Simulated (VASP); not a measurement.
# AgBr in VASP: a series of runs

One slab, AgBr, is run at these levels: PBE; tasks: single point.

Everything below comes from runs of VASP 6.6.1. Logs are shortened: lines on timing, memory, paths and dates and some standing lists are left out, and cuts for length are marked.

## Step 1: Starting point

The cell holds a slab with vacuum, 10 atoms: a = 4.108 Å, b = 4.145 Å, c = 28.991 Å, α = 90.00°, β = 90.00°, γ = 60.34°.

The cell was built by a generator and needn't be a form met in nature.

## Step 2: Single point, PBE

The input, INCAR:

```
PREC = Accurate ; ENCUT = 520
EDIFF = 1E-7 ; ISMEAR = 0
SIGMA = 0.1 ; LREAL = F
LASPH = T ; NELM = 100
ALGO = Fast ; ISIF = 2
LWAVE = F ; LCHARG = F
GGA = PE ; NBANDS = 56
```

The input, KPOINTS:

```
regular mesh
0
Gamma
  4 4 1
```

The input, POSCAR:

```
AgBr
1.0
   -4.1082460000      0.0000000000      0.0000000000
   -2.0514600000      3.6018860000      0.0000000000
    0.0000000000      0.0000000000    -28.9907950000
Ag Br
5 5
Direct
    0.9468876537      0.9205246918      0.9680272307
    0.5346713600      0.6320330516      0.8563625799
    0.2510294285      0.2804394698      0.7348702580
    0.8536009905      0.0152350741      0.6158971494
    0.5154194294      0.7209378642      0.5033709493
    0.2333195992      0.2778541575      0.9071663954
    0.8634470094      0.0124473679      0.7951581183
    0.5182699568      0.6697730023      0.6761096410
    0.1903390871      0.4078174601      0.5589921905
    0.8756364079      0.0397766614      0.4449628580
```

Potentials or basis: VASP PAW PBE potentials, release 64 (Ag, Br).

On the command line:

```bash
$ cat potpaw_PBE.64/Ag/POTCAR potpaw_PBE.64/Br/POTCAR > POTCAR
$ mpirun -np 1 vasp_std > vasp.out
```

OUTCAR:

```text
PREC = Accurate
   ENCUT = 520
   EDIFF = 1E-7
   ISMEAR = 0
   LREAL = F
   LASPH = T
   NELM = 100
   ISIF = 2
   GGA = PE

 ion  position               nearest neighbor table
   1  0.947  0.921  0.968-   6 2.90   6 2.91   6 3.10
   2  0.535  0.632  0.856-   6 2.75   6 2.77   7 2.85   6 2.90   7 2.99   7 3.09
   3  0.251  0.280  0.735-   8 2.79   7 2.80   8 2.91   7 2.93   8 3.12   7 3.16
   4  0.854  0.015  0.616-   9 2.74   9 2.90   8 2.93   8 2.95   8 2.99   9 3.08
   5  0.515  0.721  0.503-   9 2.79  10 2.84   9 2.90   9 2.95  10 2.96  10 2.98
   6  0.233  0.278  0.907-   2 2.75   2 2.77   2 2.90   1 2.90   1 2.91   1 3.10
   7  0.863  0.012  0.795-   3 2.80   2 2.85   3 2.93   2 2.99   2 3.09   3 3.16
   8  0.518  0.670  0.676-   3 2.79   3 2.91   4 2.93   4 2.95   4 2.99   3 3.12
   9  0.190  0.408  0.559-   4 2.74   5 2.79   4 2.90   5 2.90   5 2.95   4 3.08
  10  0.876  0.040  0.445-   5 2.84   5 2.96   5 2.98

  LATTYP: Found a simple monoclinic cell.
 ALAT       =     4.1082460000
 B/A-ratio  =     7.0567329707
 C/A-ratio  =     1.0089771062
 COS(beta)  =    -0.4949089414

  Lattice vectors:

 A1 = (  -4.1082460000,   0.0000000000,   0.0000000000)
 A2 = (   0.0000000000,   0.0000000000, -28.9907950000)
 A3 = (   2.0514600000,  -3.6018860000,   0.0000000000)

Analysis of symmetry for initial positions (statically):
=====================================================================
 Subroutine PRICEL returns:
 Original cell was already a primitive cell.

 Routine SETGRP: Setting up the symmetry group for a
 simple monoclinic supercell.

 Subroutine GETGRP returns: Found  1 space group operations
 (whereof  1 operations were pure point group operations)
 out of a pool of  4 trial point group operations.

The static configuration has the point symmetry C_1 .

Analysis of symmetry for dynamics (positions and initial velocities):
=====================================================================
 Subroutine PRICEL returns:
 Original cell was already a primitive cell.

 Routine SETGRP: Setting up the symmetry group for a
 simple monoclinic supercell.

 Subroutine GETGRP returns: Found  1 space group operations
 (whereof  1 operations were pure point group operations)
 out of a pool of  4 trial point group operations.

The dynamic configuration has the point symmetry C_1 .

 Subroutine INISYM returns: Found  1 space group operations
 (whereof  1 operations are pure point group operations),
 and found     1 'primitive' translations

[... 104 lines left out ...]
   TEBEG  =    0.0;   TEEND  =   0.0 temperature during run
   PSTRESS=    0.0 pullay stress
   NELECT =      90.0000    total number of electrons
   NUPDOWN=      -1.0000    fix difference up-down
   EMIN   =  10.00;   EMAX   =-10.00  energy-range for DOS
   EFERMI =   0.00;   METHOD = LEGACY
   ISMEAR =     0;   SIGMA  =   0.10  broadening in eV -4-tet -1-fermi 0-gaus
   EFERMI_NEDOS =   21; number of points for ismear=-14 and -15
   IALGO  =     68    algorithm
   IMIX   =      4    mixing-type and parameters
     AMIX     =   0.40;   BMIX     =  1.00
     AMIX_MAG =   1.60;   BMIX_MAG =  1.00
  volume/ion in A,a.u.               =      42.90       289.50
  Fermi-wavevector in a.u.,A,eV,Ry     =   0.972763  1.838255 12.874743  0.946267
  Thomas-Fermi vector in A             =   2.103087
   LORBIT       =      0    0 simple, 1 ext, 2 COOP (PROOUT), +10 PAW based schemes
   GGA     = PE    functional components
   LHFCALC =     F    Hartree Fock is set to
   AEXX    =    0.0000 exact exchange contribution
   IVDW    =     0    specifies the selected vdW correction
   LEPSILON=     F    determine dielectric tensor
   LRPA    =     F    only Hartree local field effects (RPA)
 non-spin polarized calculation
 RMM-DIIS sequential band-by-band and
 Gauss-broadening in eV      SIGMA  =   0.10
  energy-cutoff  :      520.00
  volume of cell :      428.99
 maximum number of plane-waves:     11629
 NGX is ok and might be reduce to    32
   NGX = 15   NGY = 15   NGZ =107

 number of electron      89.9999994 magnetization

 Free energy of the ion-electron system (eV)
  ---------------------------------------------------
  ext. energy  EPLUGINS =         0.00000000
  ---------------------------------------------------
  free energy    TOTEN  =       -23.22547282 eV

  energy without entropy =      -23.17904459  energy(sigma->0) =      -23.20225871

 E-fermi :  -0.2190     XC(G=0):  -6.1046

 val. band max:       -0.2257963534   @ k =   0.2500  -0.0000   0.0000
 cond. band min:      -0.1947196415   @ k =   0.2500   0.2500   0.0000
 fundamental gap:      0.0310767119
 Fermi energy:        -0.2190452946

 k-point     1 :       0.0000    0.0000    0.0000
  band No.  band energies     occupation
      1     -16.3041      2.00000
      2     -15.4037      2.00000
      3     -15.1919      2.00000
      4     -15.0101      2.00000
      5     -13.5766      2.00000
      6      -5.9072      2.00000
[... 579 lines left out ...]
     55       5.8456      0.00000
     56       6.8519      0.00000

------------------------ aborting loop because EDIFF is reached ----------------------------------------

  FORCE on cell =-STRESS in cart. coord.  units (eV):
  Direction    XX          YY          ZZ          XY          YZ          ZX
  --------------------------------------------------------------------------------------
  -------------------------------------------------------------------------------------
  Total       -0.9762298     -0.7232243     -0.9680962     -0.2146122     -0.5530197     -0.0390750
  in kB       -3.6459954     -2.7010775     -3.6156182     -0.8015277     -2.0654021     -0.1459363
  external PRESSURE =      -3.3208970 kB  Pullay stress =       0.0000000 kB

 VOLUME and BASIS-vectors are now :
 -----------------------------------------------------------------------------
  energy-cutoff  :      520.00
  volume of cell :      428.99
      direct lattice vectors                 reciprocal lattice vectors
    -4.108246000  0.000000000  0.000000000    -0.243412882 -0.138636201  0.000000000
    -2.051460000  3.601886000  0.000000000     0.000000000  0.277632329  0.000000000
     0.000000000  0.000000000-28.990795000     0.000000000  0.000000000 -0.034493707

 POSITION                                       TOTAL-FORCE (eV/Angst)
 -----------------------------------------------------------------------------------
     -5.77847      3.31563    -28.06388         0.022455      0.018427      0.227526
     -3.49315      2.27651    -24.82663        -0.111296     -0.015887      0.532128
     -1.60660      1.01011    -21.30447         0.082509      0.143240      0.088738
     -3.53806      0.05488    -17.85535        -0.019918      0.112698     -0.006736
     -3.59645      2.59674    -14.59312        -0.127151      0.025011      0.928633
     -1.52854      1.00080    -26.29947         0.071591      0.007065     -0.666690
     -3.57279      0.04483    -23.05227        -0.065907     -0.027180     -0.107258
     -3.50319      2.41245    -19.60096         0.010123     -0.124544     -0.073483
     -1.61858      1.46891    -16.20563         0.087360     -0.098014     -0.226364
     -3.67893      0.14327    -12.89983         0.050234     -0.040815     -0.696494
 -----------------------------------------------------------------------------------
    total drift:                               -0.000591      0.000170     -0.000248

  FREE ENERGIE OF THE ION-ELECTRON SYSTEM (eV)
  ---------------------------------------------------
  free  energy   TOTEN  =       -23.2254728222 eV

  energy  without entropy=      -23.1790445939  energy(sigma->0) =      -23.20225871
```

OSZICAR:

```text
N       E                     dE             d eps       ncg     rms          rms(c)
DAV:   1     0.607561948297E+03    0.60756E+03   -0.38354E+04  1120   0.135E+03
DAV:   2     0.312324606716E+02   -0.57633E+03   -0.55244E+03  1328   0.270E+02
DAV:   3    -0.234877140873E+02   -0.54720E+02   -0.53949E+02  1312   0.756E+01
DAV:   4    -0.249196722760E+02   -0.14320E+01   -0.14286E+01  1296   0.137E+01
[... 30 lines left out ...]
RMM:  35    -0.232254719843E+02   -0.10102E-05   -0.80300E-08   818   0.634E-04    0.332E-03
RMM:  36    -0.232254723311E+02   -0.34675E-06   -0.74571E-08   798   0.677E-04    0.749E-04
RMM:  37    -0.232254726600E+02   -0.32891E-06   -0.53935E-08   776   0.586E-04    0.147E-03
RMM:  38    -0.232254727709E+02   -0.11095E-06   -0.15673E-08   452   0.305E-04    0.236E-04
RMM:  39    -0.232254728222E+02   -0.51250E-07   -0.42802E-09   339   0.268E-04
   1 F= -.23225473E+02 E0= -.23202259E+02  d E =-.464282E-01
```

Wall time 7.8 min (1 thread of AMD EPYC 9R45 (Zen 5), shared host); peak memory 0.56 GiB.

What came out:

```yaml
Free_energy: -23.2255 eV
Largest_force: 0.938 eV/Å
Band_gap_on_the_k_mesh: none (metal or under the smearing width)
```

Forces in eV/Å, atoms in the order of the input:
```
Ag   0.022  0.018  0.228
Ag  -0.111 -0.016  0.532
Ag   0.083  0.143  0.089
Ag  -0.020  0.113 -0.007
Ag  -0.127  0.025  0.929
Br   0.072  0.007 -0.667
Br  -0.066 -0.027 -0.107
Br   0.010 -0.125 -0.073
Br   0.087 -0.098 -0.226
Br   0.050 -0.041 -0.696
```

Caveat: the k mesh is coarse (spacing up to 0.44 Å⁻¹), so the values aren't converged.

## Step 3: Single point, PBE

The input, INCAR:

```
PREC     = Accurate       # precision mode
ENCUT    = 520            # plane-wave cutoff, eV
EDIFF    = 1E-6           # SCF threshold, eV
ISMEAR   = 0              # smearing method
SIGMA    = 0.1            # smearing width, eV
LREAL    = False          # projectors in reciprocal space
LASPH    = True           # aspherical terms in the spheres
NELM     = 100            # most SCF steps
ALGO     = Fast           # electronic algorithm
ISIF     = 2              # what is computed and relaxed
LWAVE    = False          # write WAVECAR
LCHARG   = False          # write CHGCAR
GGA      = PE             # functional
NBANDS   = 56             # bands
```

KPOINTS is that of step 2.

The input, POSCAR:

```
AgBr
1.0
   -4.1082460000      0.0000000000      0.0000000000
   -2.0514600000      3.6018860000      0.0000000000
    0.0000000000      0.0000000000    -28.9907950000
Ag Br
5 5
Direct
    0.9495041345      0.9161511497      0.9677470038
    0.5326047240      0.6287208979      0.8566680217
    0.2464802770      0.2845550914      0.7347585673
    0.8556160574      0.0101580117      0.6156096789
    0.5139213409      0.7254046908      0.5034381775
    0.2377847156      0.2753940574      0.9074603508
    0.8573520014      0.0197893548      0.7950796106
    0.5181755280      0.6728463921      0.6759991232
    0.1936867243      0.4086081569      0.5592079831
    0.8787144390      0.0366738425      0.4450562325
```

Potentials or basis: VASP PAW PBE potentials, release 64 (Ag, Br).

On the command line:

```bash
$ cat potpaw_PBE.64/Ag/POTCAR potpaw_PBE.64/Br/POTCAR > POTCAR
$ mpirun -np 1 vasp_std > vasp.out
```

Wall time 7 min (1 thread of AMD EPYC 9R45 (Zen 5), shared host); peak memory 0.57 GiB.

Results (log left out):

```yaml
Free_energy: -23.2222 eV
Largest_force: 0.937 eV/Å
Band_gap_on_the_k_mesh: none (metal or under the smearing width)
```

Forces on the atoms (eV/Å):
```
Ag   0.026  0.025  0.210
Ag  -0.134  0.018  0.552
Ag   0.083  0.138  0.099
Ag  -0.018  0.158 -0.047
Ag  -0.143  0.004  0.926
Br   0.096 -0.023 -0.662
Br  -0.070 -0.034 -0.117
Br   0.009 -0.131 -0.085
Br   0.089 -0.120 -0.182
Br   0.063 -0.034 -0.694
```

Levels at points of the mesh, in eV from the Fermi level:
```csv
k point,band 41,band 42,band 43,band 44,band 45,band 46,band 47,band 48,band 49,band 50
"(0.00, 0.00, 0.00)",-1.14,-0.96,-0.79,-0.63,0.03,0.09,0.89,1.77,2.52,3.26
"(0.50, 0.00, 0.00)",-1.46,-1.02,-0.88,-0.19,-0.10,0.52,1.80,2.32,2.73,3.55
"(0.00, 0.50, 0.00)",-1.50,-0.99,-0.92,-0.25,-0.06,0.46,1.78,2.47,2.72,3.70
"(0.50, 0.50, 0.00)",-1.42,-1.05,-0.89,-0.19,-0.07,0.51,1.80,2.41,2.70,3.69
```

Caveat: the k mesh is coarse (spacing up to 0.44 Å⁻¹), so the values aren't converged.

## Step 4: Single point, PBE

The input, INCAR:

```
SYSTEM = AgBr
  ALGO = Fast
  EDIFF = 1E-6
  ENCUT = 520
  GGA = PE
  ISIF = 2
  ISMEAR = 0
  LASPH = .TRUE.
  LCHARG = .TRUE.
  LELF = .TRUE.
  LREAL = .FALSE.
  LVHAR = .TRUE.
  LWAVE = .FALSE.
  NBANDS = 56
  NELM = 100
  PREC = Accurate
  SIGMA = 0.1
```

The input, KPOINTS:

```
k-points
0
G
  4 4 1
  0 0 0
```

The input, POSCAR:

```
AgBr
1.0
   -4.1082460000      0.0000000000      0.0000000000
   -2.0514600000      3.6018860000      0.0000000000
    0.0000000000      0.0000000000    -28.9907950000
Ag Br
5 5
Direct
    0.9520984903      0.9117931550      0.9674506339
    0.5306062966      0.6254198495      0.8569307258
    0.2418425254      0.2887565015      0.7346391156
    0.8575916450      0.0051795087      0.6153256922
    0.5125000355      0.7298737384      0.5034339003
    0.2421889131      0.2729150784      0.9078234315
    0.8513231536      0.0271021904      0.7950134517
    0.5181293933      0.6758103949      0.6758976427
    0.1970193808      0.4092972404      0.5594428162
    0.8817606398      0.0335421499      0.4452218023
```

On the command line:

```bash
$ cat potpaw_PBE.64/Ag/POTCAR potpaw_PBE.64/Br/POTCAR > POTCAR
$ mpirun -np 1 vasp_std > vasp.out
```

It took 6.8 min on 1 thread of AMD EPYC 9R45 (Zen 5), shared host; peak memory 0.56 GiB.

It converged, with:

```
Free energy            : -23.2214 eV
Largest force          : 0.929 eV/Å
Band gap on the k mesh : none (metal or under the smearing width)
```

Forces on the atoms (eV/Å):
```
Ag   0.030  0.033  0.192
Ag  -0.158  0.057  0.567
Ag   0.084  0.131  0.110
Ag  -0.016  0.206 -0.086
Ag  -0.158 -0.018  0.915
Br   0.120 -0.057 -0.655
Br  -0.075 -0.043 -0.123
Br   0.008 -0.136 -0.101
Br   0.088 -0.146 -0.134
Br   0.077 -0.027 -0.686
```

Levels at points of the mesh, in eV from the Fermi level:
```
           k point  band 43  band 44  band 45  band 46  band 47  band 48
(0.00, 0.00, 0.00)    -0.78    -0.62     0.03     0.09     0.90     1.76
(0.50, 0.00, 0.00)    -0.88    -0.19    -0.11     0.51     1.81     2.30
(0.00, 0.50, 0.00)    -0.91    -0.26    -0.06     0.45     1.79     2.47
(0.50, 0.50, 0.00)    -0.89    -0.19    -0.07     0.51     1.81     2.40
```

Caveat: the k mesh is coarse (spacing up to 0.44 Å⁻¹), so the values aren't converged.
